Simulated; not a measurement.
**RhSb (zincblende): equation of state**

The task here is to estimate one member of a computed series from the others.

Program: an electronic-structure code. Level of theory: DFT PBE, scalar-relativistic, plane waves, PAW. These are calculated values, not measurements.

2 further runs of the same task are left out: 1 that didn't finish, 1 set aside as unsound or not needed. Runs told in other sessions of the task aren't counted.

### The starting structure

Symmetry: F-43m, No. 216, cubic system. Conventional cell: a = 5.904 Å, b = 5.904 Å, c = 5.904 Å, α = 90.00°, β = 90.00°, γ = 90.00°. Around Rh (site symmetry -43m) lie 4 Sb at 2.56 Å. Sb (site symmetry -43m) is surrounded by 4 Rh at 2.56 Å.

Coordinates:

```cif
data_structure
_symmetry_space_group_name_H-M 'F-43m'
_symmetry_Int_Tables_number 216
_cell_length_a 5.9044
_cell_length_b 5.9044
_cell_length_c 5.9044
_cell_angle_alpha 90.000
_cell_angle_beta 90.000
_cell_angle_gamma 90.000
_cell_volume 205.84
loop_
_atom_site_label
_atom_site_type_symbol
_atom_site_symmetry_multiplicity
_atom_site_Wyckoff_symbol
_atom_site_fract_x
_atom_site_fract_y
_atom_site_fract_z
_atom_site_occupancy
Rh1 Rh 4 a 0.00000 0.00000 0.00000 1
Sb1 Sb 4 d 0.25000 0.25000 0.75000 1
```

An earlier run at PBE left this cell at 25.729 Å³/atom and -0.01 GPa (12×12×12 mesh).

Volume factors to run: 0.980, 1.020, 0.960, 1.040, 1.070, 1.100, 0.945.

Set-up of the first run:

input.yaml

```yaml
crystal:
  lattice:
    - [0.0, 2.9323719048, 2.9323719048]
    - [2.9323719048, 0.0, 2.9323719048]
    - [2.9323719048, 2.9323719048, 0.0]
  atoms:
    - { symbol: Rh, position: [0.0, 0.0, 0.0] }
    - { symbol: Sb, position: [0.25, 0.25, 0.25] }
basis:
  ecutwfc: 420
  ecutrho_ratio: 4
kpoints:
  mp_grid: { grid: [12, 12, 12] }
hamiltonian:
  xc: pbe
scf:
  occupations: { method: gaussian, width: 0.05 }
output:
  forces: true
  stress: true
  eigenvalues: true
```

Launch:

```sh
$ dft run input.yaml --threads 2 --pin off --max-ram 2662MiB --backend cpu --events-out ev --progress --plain --runs-dir out
```

Among the steps run: At 0.980 of the relaxed volume; Scaling the volume by 1.020; Scaling the volume by 0.960; Scaling the volume by 1.040; Volume × 1.070; At 1.100 of the relaxed volume; Scaling the volume by 0.945.

One table of the session follows, with a row left open; its other results are not shown here.

It belongs to the step «The fit». 

| volume (Å³/atom) | energy (meV/atom) | pressure (GPa) |
| --- | --- | --- |
| 24.314 | 23.99 | 5.77 |
| 24.700 | 12.27 | 4.00 |
| 25.215 | 2.92 | 1.88 |
| 25.729 | 0.00 | -0.01 |
| 26.244 | 2.79 | -1.69 |
| 26.759 | 10.66 | -3.17 |
| 27.531 | ? | ? |
| 28.302 | 59.24 | -6.69 |

**Question.** Estimate the row for volume (Å³/atom) = 27.531.

Worked estimate for «energy (meV/atom)». A straight line through the neighbours (26.759, 10.66) and (28.302, 59.24) gives 10.66 + (59.24 − 10.66) × (27.531 − 26.759) / (28.302 − 26.759) = 34.97; a parabola fitted to 3 rows on both sides gives 30.28.

The run gave: energy (meV/atom): 30.73; pressure (GPa): -5.09. In «energy (meV/atom)» the line misses by +4.24 and the parabola by -0.45.

Time and hardware: 8 of the runs behind this (PBE single point; inputs of 2 atoms) took 2.5 to 23 s of wall time each (median 2.7 s), on 2 threads of Arm Neoverse V2. The hosts were shared, and the program was a development build.
